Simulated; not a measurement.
Base run

Input (lattice in Å, positions in fractions of it; a bare `kind: paw` takes the build's default datasets)
```yaml
crystal:
  lattice:
    - [2.015005, -1.098899, 6.422782]
    - [0.068518, 2.171907, 6.397879]
    - [-1.845019, -1.079876, 6.375343]
  atoms:
    - { symbol: Mo, position: [0.336253, 0.386701, 0.746287], spin: 3.0 }
    - { symbol: Na, position: [0.791751, 0.886148, 1.261667] }
    - { symbol: S, position: [0.597094, 0.66047, 1.013365] }
    - { symbol: S, position: [0.046338, 0.148901, 0.46168] }
kpoints:
  mp_grid: { grid: [3, 3, 3] }
hamiltonian:
  xc: pbe
  pseudopotentials: { kind: paw }
  hubbard: { sites: [{ species: Mo, l: d, u_eff: 3.0 }] }
scf:
  occupations: { method: fermi_dirac, width: 0.15 }
output:
  forces: true
  stress: true
  eigenvalues: true
magnetization:
  spin_polarized: true
```

Method: PBE+U, plane waves, PAW datasets (generated soft set 1) in a development build.

The cutoff used is 420 eV.

The stress includes the program's correction for the finite plane-wave basis.

The base run takes the build's default projectors for U.

It gives a pressure of 2.86 GPa and an rms force of 0.916 eV/Å, with a gap of 2.31 eV on the mesh.

Q: What changes with orthogonalised all-electron atomic projectors for U?

A: The pressure rises by 0.01 GPa, the forces move by 1.5 meV/Å (rms), the gap doesn't move by more than 0.01 eV.

Q: What changes with atomic projectors for U?

A: The pressure drops by 0.68 GPa, the forces move by 112.5 meV/Å (rms), the gap falls by 0.47 eV.

A gap read on the mesh is an upper bound of this method's gap, since the mesh can miss a band edge. The cell is a model and need not be the structure known for this compound. The k-mesh is modest, so these values aren't fully converged in k. Spin–orbit coupling is left out; with heavy elements it can shift the gap and split levels by tenths of an eV. With open shells the self-consistent state may not be the lowest one. Semilocal functionals give gaps that mostly lie well below measured ones.
